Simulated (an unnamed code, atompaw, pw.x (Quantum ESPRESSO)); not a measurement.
# Equation-of-state test of one PAW (atompaw) potential (Cu)

```
Element                 : Cu (Z = 29)
Generator               : atompaw 4.2.0.5
Type                    : PAW
Functional              : LDA (PW92)
Relativity              : scalar-relativistic
Frozen core             : [Ar]
Valence charge          : 11
Reference configuration : 3d9 4s2 4p0
Partial waves           : 4s (bound): rc 1.90 bohr; 4s channel at 2.15 Ry: rc 2.70 bohr; 4p (bound, empty): rc 2.70 bohr; 4p channel at 1.8 Ry: rc 2.70 bohr; 3d (bound): rc 1.60 bohr; 3d channel at 4.2 Ry: rc 1.60 bohr
Local potential         : troulliermartins scheme with l = 3 at 0 Ry, radius 2.20 bohr
Core correction         : smooth core density matched at 2.10 bohr
Augmentation charge     : besselshape compensation charge, radius 2.10 bohr; PAW radius 2.70 bohr; waves and projectors: custom rrkj vanderbiltortho
```

Atomic tests: cutoffs needed: 40 Ry and 70 Ry (the cutoffs (Ry, on a coarse ladder) from which the occupation-weighted sum of valence levels, in a spherical-Bessel basis at the reference potential, stays within 10 and 1 mRy of its value at 400 Ry); ghost test: no extra level below or beside the all-electron valence levels (s, p, d, f tested) (spherical-Bessel basis up to 400 Ry, 20 bohr box); lowest eigenvalue of the overlap operator: 0.19 (s channel).

Crystal test: fcc Cu in pw.x 7.5, no spin, 16³ k-points, Fermi–Dirac smearing 0.01 Ry, cutoffs 85/850 Ry. The reference is all-electron LAPW (unnamed code) with the same functional, mesh and smearing; V0 and B0 come from Birch–Murnaghan fits to the pressures at five volumes. Errors are pseudo minus all-electron; Δ is the rms difference of the E(V) curves that follow from these fits, minima aligned, over ±6 % about the mean V0. Mesh and smearing are coarse, so the numbers serve the comparison and aren't converged zero-temperature values; the lattice is a test structure that the element need not adopt.

```
V (Å³/atom)  P all-electron (GPa)  P pseudo (GPa)
     10.381                 10.23           11.21
     10.654                  4.41            5.30
     10.927                 -0.60           -0.04
     11.200                 -4.91           -4.39
     11.473                 -8.61           -8.23
```

All-electron: a0 = 3.519 Å (V0 = 10.89 Å³/atom), B0 = 188.6 GPa.

Pseudopotential: mean pressure error (GPa): +0.67; a0 (Å): 3.523; a0 error (%): +0.11; B0 error (%): +1.6; Δ (meV/atom): 1.6. The largest radius (2.70 bohr) exceeds half the bond length (2.35 bohr), so the spheres overlap, which is one possible source of error among others.

At the middle volume, how do free energy and pressure move when the wave cutoff is lowered (ecutrho held at 850 Ry)?

| cutoff (Ry) | shift of F (meV/atom) | shift of P (GPa) |
| --- | --- | --- |
| 38 | +226.5 | -27.17 |
| 51 | +66.7 | -1.13 |
| 68 | +4.4 | -0.67 |

Input at the middle volume:

```
&control
  calculation='scf', prefix='x', pseudo_dir='./', outdir='./tmp', tstress=.true., disk_io='none'
/
&system
  ibrav=0, nat=1, ntyp=1, ecutwfc=85, ecutrho=850, nbnd=13,
  occupations='smearing', smearing='fd', degauss=0.01
/
&electrons
  conv_thr=1e-09, mixing_beta=0.4, electron_maxstep=70
/
ATOMIC_SPECIES
Cu 1.0 Cu.UPF
CELL_PARAMETERS angstrom
  0.00000000 1.76126072 1.76126072
  1.76126072 0.00000000 1.76126072
  1.76126072 1.76126072 0.00000000
ATOMIC_POSITIONS crystal
Cu 0.0000 0.0000 0.0000
K_POINTS automatic
16 16 16 0 0 0
```

```bash
pw.x < Cu.scf.in > Cu.scf.out
```

Lines of the output:

```
Message from routine setup:
     using ibrav=0 with symmetry is DISCOURAGED, use correct ibrav instead
     lattice parameter (alat)  =       4.7069  a.u.
     unit-cell volume          =      73.7391 (a.u.)^3
     number of electrons       =        11.00
     number of Kohn-Sham states=           13
     kinetic-energy cutoff     =      85.0000  Ry
     charge density cutoff     =     850.0000  Ry
     scf convergence threshold =      1.0E-09
     Exchange-correlation= SLA PW NOGX NOGC
     number of k points=   145  Fermi-Dirac smearing, width (Ry)=  0.0100
     iteration #  1     ecut=    85.00 Ry     beta= 0.40
     total energy              =    -207.84310583 Ry
     estimated scf accuracy    <       0.00078564 Ry
     iteration #  2     ecut=    85.00 Ry     beta= 0.40
     total energy              =    -207.84356896 Ry
     estimated scf accuracy    <       0.00048924 Ry
     iteration #  3     ecut=    85.00 Ry     beta= 0.40
     total energy              =    -207.84379671 Ry
     estimated scf accuracy    <       0.00005169 Ry
     iteration #  4     ecut=    85.00 Ry     beta= 0.40
     total energy              =    -207.84380922 Ry
     estimated scf accuracy    <       0.00000116 Ry
     iteration #  5     ecut=    85.00 Ry     beta= 0.40
     total energy              =    -207.84381025 Ry
     estimated scf accuracy    <       0.00000003 Ry
     iteration #  6     ecut=    85.00 Ry     beta= 0.40
     the Fermi energy is    16.2337 ev
!    total energy              =    -207.84381028 Ry
     estimated scf accuracy    <          9.6E-10 Ry
     smearing contrib. (-TS)   =      -0.00135706 Ry
     The total energy is F=E-TS. E is the sum of the following terms:
     one-electron contribution =     -26.48834505 Ry
     hartree contribution      =      14.90625350 Ry
     xc contribution           =     -13.47747416 Ry
     ewald contribution        =     -83.34108181 Ry
     one-center paw contrib.   =     -99.44180570 Ry
     convergence has been achieved in   6 iterations
          total   stress  (Ry/bohr**3)                   (kbar)     P=       -0.45
     Message from routine punch:
     Nothing written, as per user request (disk_io='none')
```

The run at the middle volume (145 k-points, 6 iterations) took about 15 s on one core of a shared host (Intel(R) Xeon(R) 6975P-C, 192 threads, 378 GiB, load 12).
